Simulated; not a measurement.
**Single point on C**

This is C placed on the sites of a simple cubic lattice (four-atom cell) (one element), then sheared and rattled.

Computed with an electronic-structure code, DFT, PBE, all-electron full-potential LAPW, scalar-relativistic, point nucleus. Occupations are Fermi–Dirac at 0.15 eV on a coarse k-mesh, 2×4×4 (half-step shift); the results hold for that mesh. For a metal, stress, forces and moments on so few k-points can be far from the converged ones. The run is spin-unpolarised.

```
CELL_PARAMETERS angstrom
-3.59267 -0.01286 3.46129
0.09087 1.79314 1.81508
-1.78600 1.69837 0.00390
ATOMIC_POSITIONS crystal
C 0.04457 0.90429 0.42281
C 0.27827 0.43804 0.93830
C 0.51964 0.93925 0.39511
C 0.77217 0.45921 0.91995
```

(1) Predict the output of the run.

(2) Switch to r2SCAN by all-electron PAW datasets generated for the cell without frozen cores, scalar-relativistic, point nucleus, all else held.

(3) Now LDA (PW92) by all-electron full-potential LAPW, scalar-relativistic, point nucleus at the same geometry. How do the results move?

## Answers

(1) 
Forces in eV/Å:
```
C1    0.309 -0.262 -1.307
C2    0.138  0.840 -0.051
C3   -0.559 -1.373  0.821
C4    0.112  0.795  0.537
```

Stress tensor (GPa, compression positive):
```
-16.32 -20.37 -13.49
-20.37  12.37 -25.69
-13.49 -25.69  -4.63
```

| Quantity | Value |
| --- | --- |
| All-electron free energy E − TS (its zero hangs on the relativistic scheme and nucleus) | -4136.636 eV |
| Pressure | -2.86 GPa |
| Largest force | 1.694 eV/Å |

(2) Relative to PBE, the pressure goes up by 1.47 GPa to -1.39 GPa, and the forces move by 0.054 eV/Å (r.m.s. over the atoms).

Forces in eV/Å:
```
C1    0.302 -0.308 -1.342
C2    0.115  0.873 -0.062
C3   -0.524 -1.410  0.859
C4    0.107  0.846  0.544
```

(3) Against PBE, the pressure falls by 14.49 GPa to -17.35 GPa, and the forces move by 0.057 eV/Å (r.m.s. over the atoms).

Forces in eV/Å:
```
C1    0.301 -0.288 -1.343
C2    0.149  0.889 -0.032
C3   -0.584 -1.434  0.804
C4    0.134  0.833  0.572
```
